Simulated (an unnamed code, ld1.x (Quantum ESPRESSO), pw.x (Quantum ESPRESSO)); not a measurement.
From atom to crystal: TM potential for Ru (Z = 44)

ld1.x (Quantum ESPRESSO) 7.5 input, shortened:

```
&input
   title='Ru', zed=44., rel=1, dft='PBE', iswitch=3,
   config='[Kr] 4d7 5s1 5p0'
 /
 &inputp
   pseudotype=2, tm=.true., lloc=1,
   nlcc=.false.
 /
3
5S  1  0   1.00   0.00  2.70  2.70  0.0
4D  3  2   7.00   0.00  1.45  1.45  0.0
5P  2  1   0.00   0.00  4.15  4.15  0.0
 &test
   configts(1)='4d7 5s1 5p0'
 /
```

Atomic tests: cutoffs needed: 55 Ry and 70 Ry (the cutoffs (Ry, on a coarse ladder) from which the occupation-weighted sum of valence levels, in a spherical-Bessel basis at the reference potential, stays within 10 and 1 mRy of its value at 400 Ry); ghost test: no extra level below or beside the all-electron valence levels (s, d, p, f tested) (spherical-Bessel basis up to 400 Ry, 20 bohr box); configuration tests: 2 of 7 tests not solved or not reliable.

Crystal test: sc Ru in pw.x 7.5, no spin, 13³ k-points, Fermi–Dirac smearing 0.01 Ry, cutoffs 85/340 Ry. The lattice is a test structure that the element need not adopt, and mesh and smearing are coarse.

pw.x input:

```
&control
  calculation='scf', prefix='x', pseudo_dir='./', outdir='./tmp', tstress=.true., disk_io='none'
/
&system
  ibrav=0, nat=1, ntyp=1, ecutwfc=85, ecutrho=340, nbnd=11,
  occupations='smearing', smearing='fd', degauss=0.01
/
&electrons
  conv_thr=1e-09, mixing_beta=0.4, electron_maxstep=70
/
ATOMIC_SPECIES
Ru 1.0 Ru.UPF
CELL_PARAMETERS angstrom
  2.51284060 0.00000000 0.00000000
  0.00000000 2.51284060 0.00000000
  0.00000000 0.00000000 2.51284060
ATOMIC_POSITIONS crystal
Ru 0.0000 0.0000 0.0000
K_POINTS automatic
13 13 13 0 0 0
```

```bash
pw.x < Ru.scf.in > Ru.scf.out
```

Q: How does the run end?

A: It converges; the pressure is 19.09 GPa against 0.13 GPa from all-electron LAPW. The largest radius (4.15 bohr) exceeds half the bond length (2.37 bohr), so the spheres overlap, which is one possible source of error among others. This is a poor potential for the solid. Atomic configuration tests: 2 of 7 tests not solved or not reliable. The logarithmic derivative shows an extra or strongly shifted pseudo pole above the reference energy (s near 0.62 Ry). The log shows:

```
     using ibrav=0 with symmetry is DISCOURAGED, use correct ibrav instead
     lattice parameter (alat)  =       4.7486  a.u.
     unit-cell volume          =     107.0758 (a.u.)^3
     number of electrons       =         8.00
     number of Kohn-Sham states=           11
     kinetic-energy cutoff     =      85.0000  Ry
     charge density cutoff     =     340.0000  Ry
     scf convergence threshold =      1.0E-09
     Exchange-correlation= PBE
     number of k points=    84  Fermi-Dirac smearing, width (Ry)=  0.0100
     iteration #  1     ecut=    85.00 Ry     beta= 0.40
     total energy              =     -32.90677007 Ry
     estimated scf accuracy    <       0.04202037 Ry
     iteration #  2     ecut=    85.00 Ry     beta= 0.40
     total energy              =     -32.91053130 Ry
     estimated scf accuracy    <       0.00196100 Ry
     iteration #  3     ecut=    85.00 Ry     beta= 0.40
     total energy              =     -32.91087066 Ry
     estimated scf accuracy    <       0.00003459 Ry
     iteration #  4     ecut=    85.00 Ry     beta= 0.40
     total energy              =     -32.91087162 Ry
     estimated scf accuracy    <       0.00000022 Ry
     iteration #  5     ecut=    85.00 Ry     beta= 0.40
     total energy              =     -32.91087164 Ry
     estimated scf accuracy    <       0.00000002 Ry
     iteration #  6     ecut=    85.00 Ry     beta= 0.40
     the Fermi energy is    14.0815 ev
!    total energy              =     -32.91087164 Ry
     estimated scf accuracy    <          3.2E-10 Ry
     smearing contrib. (-TS)   =      -0.00649552 Ry
     The total energy is F=E-TS. E is the sum of the following terms:
     one-electron contribution =       8.85604727 Ry
     hartree contribution      =       3.24233133 Ry
     xc contribution           =      -6.76247690 Ry
     ewald contribution        =     -38.24027782 Ry
     convergence has been achieved in   6 iterations
          total   stress  (Ry/bohr**3)                   (kbar)     P=      190.94
     Message from routine punch:
     Nothing written, as per user request (disk_io='none')
```

Time and hardware: one of the runs behind this took 1.6 s (wall time) on one thread of Arm Neoverse V1. The machine was shared with other jobs, which can slow a run.
